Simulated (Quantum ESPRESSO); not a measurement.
# CaO (Lime): modes at Γ and the response to a field

Aim: the zone-centre modes of CaO (Lime).

Method: DFT LDA, scalar-relativistic, plane waves, PseudoDojo norm-conserving pseudopotentials, in Quantum ESPRESSO 7.5.

## Step 1: The starting structure

Symmetry: Fm-3m, No. 225, cubic system. The conventional cell has a = 4.813 Å, b = 4.813 Å, c = 4.813 Å, α = 90.00°, β = 90.00°, γ = 90.00°. Ca has 6 O at 2.41 Å nearest. Nearest to O lie 6 Ca at 2.41 Å. Farther neighbours and most contacts between anions are not listed.

## Step 2: A first look

Before anything dear is run, a loose run with smearing shows whether this is a metal and how far the cell is from rest.

The input, probe.in:

```
 &control
    calculation='scf',
    prefix='x',
    outdir='./tmp',
    pseudo_dir='./pseudo',
    tprnfor=.true.,
    tstress=.true.,
    verbosity='high',
 /
 &system
    ibrav=2,
    celldm(1)=9.09525184,
    nat=2,
    ntyp=2,
    ecutwfc=92.0,
    occupations='smearing',
    smearing='gaussian',
    degauss=0.01,
 /
 &electrons
    conv_thr=1.0d-07,
    mixing_beta=0.7,
    electron_maxstep=100,
 /
ATOMIC_SPECIES
 Ca     40.0780  Ca.upf
 O      15.9990  O.upf
ATOMIC_POSITIONS crystal
 Ca     0.000000000   0.000000000   0.000000000
 O      0.500000000   0.500000000   0.500000000
K_POINTS automatic
 6 6 6 0 0 0
```

The run is started by

```bash
$ OMP_NUM_THREADS=1 mpirun -n 4 pw.x -nk 4 -in probe.in > probe.out
```

The log of the run:

```text
[banners, grids, parts of the stress and lines that vanish by symmetry left out]
Program PWSCF v.7.5
     bravais-lattice index     =            2
     lattice parameter (alat)  =       9.0953  a.u.
[...]
kinetic-energy cutoff     =      92.0000  Ry
     charge density cutoff     =     368.0000  Ry
     scf convergence threshold =      1.0E-07
[...]
Exchange-correlation= SLA  PW   NOGX NOGC
                           (   1   4   0   0   0   0   0)
[...]
48 Sym. Ops., with inversion, found
[...]
(     0          1          0      )
                  (     0          0          1      )
[...]
(  0.0000000  1.0000000  0.0000000 )
                  (  0.0000000  0.0000000  1.0000000 )
[...]
(     1          0         -1      )
                  (     0          0         -1      )
[...]
(  0.0000000 -1.0000000  0.0000000 )
[...]
(     0          1         -1      )
                  (     0          1          0      )
[...]
( -1.0000000  0.0000000  0.0000000 )
                  (  0.0000000  1.0000000  0.0000000 )
[...]
number of k points=    16  Gaussian smearing, width (Ry)=  0.0100
[...]
End of self-consistent calculation
[...]
the Fermi energy is     9.0721 ev
!    total energy              =    -110.66385572 Ry
[...]
convergence has been achieved in   8 iterations
[...]
atom    1 type  1   force =    -0.00000000   -0.00000000   -0.00000000
     atom    2 type  2   force =     0.00000000    0.00000000    0.00000000
[...]
Total force =     0.000000     Total SCF correction =     0.000000
[...]
total   stress  (Ry/bohr**3)                   (kbar)     P=      -75.98
[...]
XML data file, charge density, pseudopotentials, collected wavefunctions

   JOB DONE.
```

Wall time 2.9 s (4 MPI ranks of Arm Neoverse V1, shared host); 11 s of CPU time.

Numbers from this step:

```yaml
volume_per_atom: 13.94 Å³
pressure: -7.598 GPa
gap_on_the_k_mesh: 3.494 eV
```

A gap of 3.5 eV opens on this mesh, so the crystal is taken as an insulator; the start stands at -7.6 GPa.

## Step 3: Relaxing the cell and atoms

The relaxation runs at a cutoff a fifth above that of the response, since stress converges more slowly with the basis than frequencies do. Forces and stress are brought to rest with tight thresholds.

The input, relax.in:

```
 &control
    calculation='vc-relax',
    prefix='x',
    outdir='./tmp',
    pseudo_dir='./pseudo',
    tprnfor=.true.,
    tstress=.true.,
    forc_conv_thr=2.0d-05,
    etot_conv_thr=1.0d-07,
    nstep=40,
 /
 &system
    ibrav=2,
    celldm(1)=9.09525184,
    nat=2,
    ntyp=2,
    ecutwfc=110,
    occupations='fixed',
    nbnd=10,
 /
 &electrons
    conv_thr=1.0d-11,
    mixing_beta=0.7,
    electron_maxstep=100,
 /
 &ions
 /
 &cell
    press_conv_thr=0.2,
 /
ATOMIC_SPECIES
 Ca     40.0780  Ca.upf
 O      15.9990  O.upf
ATOMIC_POSITIONS crystal
 Ca     0.000000000   0.000000000   0.000000000
 O      0.500000000   0.500000000   0.500000000
K_POINTS automatic
 8 8 8 0 0 0
```

The run is started by

```bash
$ OMP_NUM_THREADS=1 mpirun -n 4 pw.x -nk 4 -in relax.in > relax.out
```

The log of the run:

```text
[banners, grids, parts of the stress and lines that vanish by symmetry left out]
[banner, memory and clock lines left out]
Program PWSCF v.7.5

[...]
kinetic-energy cutoff     =     110.0000  Ry
     charge density cutoff     =     440.0000  Ry
     scf convergence threshold =      1.0E-11
[...]
energy convergence thresh.=      1.0E-07
     force convergence thresh. =      2.0E-05
     press convergence thresh. =      2.0E-01
     Exchange-correlation= SLA  PW   NOGX NOGC
                           (   1   4   0   0   0   0   0)
[...]
48 Sym. Ops., with inversion, found
[...]
number of k points=    29
[...]
End of self-consistent calculation
[...]
highest occupied, lowest unoccupied level (ev):     7.3371   10.8304
!    total energy              =    -110.66387400 Ry
[...]
convergence has been achieved in  13 iterations
[...]
atom    1 type  1   force =    -0.00000000   -0.00000000    0.00000000
     atom    2 type  2   force =     0.00000000    0.00000000    0.00000000
     Total force =     0.000000     Total SCF correction =     0.000000
[...]
total   stress  (Ry/bohr**3)                   (kbar)     P=      -76.20
[...]
number of bfgs steps    =   0
[...]
CELL_PARAMETERS (alat=  9.09525184)
[...]
ATOMIC_POSITIONS (crystal)
Ca               0.0000000000       -0.0000000000       -0.0000000000
O                0.5000000000        0.5000000000        0.5000000000
[...]
New effective cutoffs (rho, wfc):  450.65  112.87
[...]
End of self-consistent calculation
[...]
highest occupied, lowest unoccupied level (ev):     7.7794   11.2535
!    total energy              =    -110.66665518 Ry
[...]
convergence has been achieved in   8 iterations
[...]
atom    1 type  1   force =     0.00000000    0.00000000    0.00000000
     atom    2 type  2   force =     0.00000000    0.00000000   -0.00000000
     Total force =     0.000000     Total SCF correction =     0.000000
[...]
total   stress  (Ry/bohr**3)                   (kbar)     P=      -35.73
[...]
number of bfgs steps    =   1
[...]
CELL_PARAMETERS (alat=  9.09525184)
[...]
ATOMIC_POSITIONS (crystal)
Ca               0.0000000000        0.0000000000       -0.0000000000
O                0.5000000000        0.5000000000        0.5000000000
[...]
New effective cutoffs (rho, wfc):  460.76  115.40
[...]
End of self-consistent calculation
[...]
highest occupied, lowest unoccupied level (ev):     8.1711   11.6227
!    total energy              =    -110.66730089 Ry
[...]
convergence has been achieved in  17 iterations
[...]
atom    1 type  1   force =    -0.00000000   -0.00000000   -0.00000000
     atom    2 type  2   force =    -0.00000000    0.00000000   -0.00000000
     Total force =     0.000000     Total SCF correction =     0.000000
[...]
total   stress  (Ry/bohr**3)                   (kbar)     P=        4.88
[...]
number of bfgs steps    =   2
[...]
CELL_PARAMETERS (alat=  9.09525184)
[...]
ATOMIC_POSITIONS (crystal)
[...]
New effective cutoffs (rho, wfc):  459.55  115.10
[...]
End of self-consistent calculation
[...]
highest occupied, lowest unoccupied level (ev):     8.1239   11.5785
!    total energy              =    -110.66731174 Ry
[...]
convergence has been achieved in  10 iterations
[...]
atom    1 type  1   force =    -0.00000000   -0.00000000    0.00000000
     atom    2 type  2   force =    -0.00000000   -0.00000000    0.00000000
     Total force =     0.000000     Total SCF correction =     0.000000
[...]
total   stress  (Ry/bohr**3)                   (kbar)     P=       -0.25
[...]
number of bfgs steps    =   3
[...]
CELL_PARAMETERS (alat=  9.09525184)
[...]
ATOMIC_POSITIONS (crystal)
[...]
New effective cutoffs (rho, wfc):  459.61  115.11
[...]
End of self-consistent calculation
[...]
highest occupied, lowest unoccupied level (ev):     8.1262   11.5806
!    total energy              =    -110.66731177 Ry
[...]
convergence has been achieved in   5 iterations
[...]
atom    1 type  1   force =     0.00000000    0.00000000   -0.00000000
     atom    2 type  2   force =     0.00000000    0.00000000    0.00000000
     Total force =     0.000000     Total SCF correction =     0.000000
[...]
total   stress  (Ry/bohr**3)                   (kbar)     P=       -0.00
[...]
bfgs converged in   5 scf cycles and   4 bfgs steps
[...]
End of BFGS Geometry Optimization
     Final enthalpy           =    -110.6673117697 Ry
     File ./tmp/x.bfgs deleted, as requested
[...]
CELL_PARAMETERS (alat=  9.09525184)
[...]
ATOMIC_POSITIONS (crystal)
Ca               0.0000000000        0.0000000000       -0.0000000000
O                0.5000000000        0.5000000000        0.5000000000
[...]
Final scf calculation at the relaxed structure.
[...]
kinetic-energy cutoff     =     110.0000  Ry
     charge density cutoff     =     440.0000  Ry
     scf convergence threshold =      1.0E-13
[...]
press convergence thresh. =      2.0E-01
     Exchange-correlation= SLA  PW   NOGX NOGC
                           (   1   4   0   0   0   0   0)
[...]
48 Sym. Ops., with inversion, found
[...]
number of k points=    29
[...]
c_bands:  1 eigenvalues not converged
     c_bands:  1 eigenvalues not converged
     c_bands:  1 eigenvalues not converged
[...]
End of self-consistent calculation
[...]
highest occupied, lowest unoccupied level (ev):     8.1262   11.5806
!    total energy              =    -110.66731038 Ry
[...]
convergence has been achieved in  13 iterations
[...]
atom    1 type  1   force =    -0.00000000   -0.00000000   -0.00000000
     atom    2 type  2   force =    -0.00000000   -0.00000000    0.00000000
     Total force =     0.000000     Total SCF correction =     0.000000
[...]
total   stress  (Ry/bohr**3)                   (kbar)     P=        0.00
[...]
XML data file, charge density, pseudopotentials, collected wavefunctions
```

It took 44 s on 4 MPI ranks.

Relaxation path:

```csv
step,energy less that of the first step (eV),largest force (eV/Å),pressure (GPa),volume (Å³)
1,0.0000,0.0000,-7.62,27.87
2,-0.0378,0.0000,-3.57,26.80
3,-0.0466,0.0000,0.49,25.93
4,-0.0468,0.0000,-0.03,26.03
5,-0.0468,0.0000,0.00,26.02
6,-0.0468,0.0000,0.00,26.02
```

```csv
"conventional cell, symmetrised",before,after,change
a (Å),4.813,4.704,-2.3 %
b (Å),4.813,4.704,-2.3 %
c (Å),4.813,4.704,-2.3 %
volume (Å³/atom),13.94,13.01,-6.6 %
```

Final coordinates:

```cif
data_structure
_symmetry_space_group_name_H-M 'P 1'
_symmetry_Int_Tables_number 1
_cell_length_a 3.3263
_cell_length_b 3.3263
_cell_length_c 3.3263
_cell_angle_alpha 60.000
_cell_angle_beta 60.000
_cell_angle_gamma 60.000
_cell_volume 26.02
loop_
_atom_site_label
_atom_site_type_symbol
_atom_site_fract_x
_atom_site_fract_y
_atom_site_fract_z
_atom_site_occupancy
Ca1 Ca 0.00000 0.00000 0.00000 1
O2 O 0.50000 0.50000 0.50000 1
```

The last row of the table of steps is pw.x's closing run on a basis chosen anew for the final cell, so its energy can jump.

Numbers from this step:

| Quantity | Value |
| --- | --- |
| volume per atom | 13.01 Å³ |
| pressure | 0 GPa |
| gap on the k-mesh | 3.454 eV |

The volume changes by -6.6 % from the cell with which this run began.

## Step 4: Self-consistent run for the response

The response is built on this ground state, so it is converged far tighter than an energy would need. With a gap, occupations are fixed, which also allows the response to an electric field.

The input, scf.in:

```
 &control
    calculation='scf',
    prefix='x',
    outdir='./tmp',
    pseudo_dir='./pseudo',
    tprnfor=.true.,
    tstress=.true.,
 /
 &system
    ibrav=2,
    celldm(1)=8.8895108,
    nat=2,
    ntyp=2,
    ecutwfc=92.0,
    occupations='fixed',
    nbnd=10,
 /
 &electrons
    conv_thr=1.0d-12,
    mixing_beta=0.7,
    electron_maxstep=100,
 /
ATOMIC_SPECIES
 Ca     40.0780  Ca.upf
 O      15.9990  O.upf
ATOMIC_POSITIONS crystal
 Ca     0.000000000   0.000000000   0.000000000
 O      0.500000000   0.500000000   0.500000000
K_POINTS automatic
 8 8 8 0 0 0
```

The run is started by

```bash
$ OMP_NUM_THREADS=1 mpirun -n 4 pw.x -nk 4 -in scf.in > scf.out
```

The log of the run:

```text
[banners, grids, parts of the stress and lines that vanish by symmetry left out]
[banner, memory and clock lines left out]
Program PWSCF v.7.5

[...]
kinetic-energy cutoff     =      92.0000  Ry
     charge density cutoff     =     368.0000  Ry
     scf convergence threshold =      1.0E-12
[...]
Exchange-correlation= SLA  PW   NOGX NOGC
                           (   1   4   0   0   0   0   0)
[...]
48 Sym. Ops., with inversion, found
[...]
number of k points=    29
[...]
End of self-consistent calculation
[...]
highest occupied, lowest unoccupied level (ev):     8.1262   11.5807
!    total energy              =    -110.66730265 Ry
[...]
convergence has been achieved in  16 iterations
[...]
atom    1 type  1   force =     0.00000000   -0.00000000    0.00000000
     atom    2 type  2   force =     0.00000000    0.00000000   -0.00000000
     Total force =     0.000000     Total SCF correction =     0.000000
[...]
total   stress  (Ry/bohr**3)                   (kbar)     P=       -0.01
[...]
XML data file, charge density, pseudopotentials, collected wavefunctions
```

Run time: 7.1 s. Hardware: 4 MPI ranks; 28 s of CPU time.

This step gave:

```yaml
pressure: -0.001 GPa
```

The cell stands at -0.001 GPa, close enough for phonons.

[end of part 1 of 4]

[Host names and launcher messages were left out of these logs when they were recorded.]

[Logs are printed without paths, hosts, clocks, repeated set-up lines and the standing remarks that a program may print on its own settings, such as how far it seeks lower states.]

[Hosts, paths, dates, database ids (printed as entryN), source tags and the programs' standing remarks are cut or masked in the printed files.]
